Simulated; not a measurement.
**From formation energies to a reaction energy: Sc3InB**

Theory: DFT PBE, scalar-relativistic, plane waves, PAW. All cells share a 420 eV cutoff and Γ-centred k meshes spaced about 0.3 Å⁻¹ or finer (0.25 for metals, 2π included). Spin is collinear in cells that carry moments; the others ran without spin or lost their moments.

The zero of energy is the elements' standard structures at the same level; no fitted shifts are applied.

All energies are static (0 K, no zero-point motion). Another magnetic order may lie lower.

A trial structure of Sc3InB (reached from: random cell; relaxed: space group Pm-3m (No. 221), a = 4.688 Å) has a formation energy of -0.406 eV/atom. At its composition the lowest mixture among the elements and 10 reference phases computed alike (others may be missing) consists of these:

```
           phase             source  ΔE_f (eV/atom)
   ScB2 (P6/mmm)  Materials Project          -0.843
Sc3In (P6_3/mmc)  Materials Project          -0.302
Sc2In (P6_3/mmc)  Materials Project          -0.383
```

Q: Write the balanced decomposition and find its energy per atom, per formula unit and per mole of formula units.

A: Balancing Sc, In and B gives 2 Sc3InB → ScB2 + Sc3In + Sc2In. The left side holds 10 atoms, and the products take 3/10 (ScB2), 4/10 (Sc3In) and 3/10 (Sc2In) of them. The mixture therefore lies at 3/10 × (-0.843) + 4/10 × (-0.302) + 3/10 × (-0.383) = -0.489 eV/atom. The reaction energy is -0.489 − (-0.406) = -0.083 eV/atom. Times 5 atoms that is -0.415 eV per Sc3InB, and times 96.485 it is -40 kJ per mole of Sc3InB. Decomposition is downhill, so the trial structure is unstable against this mixture.
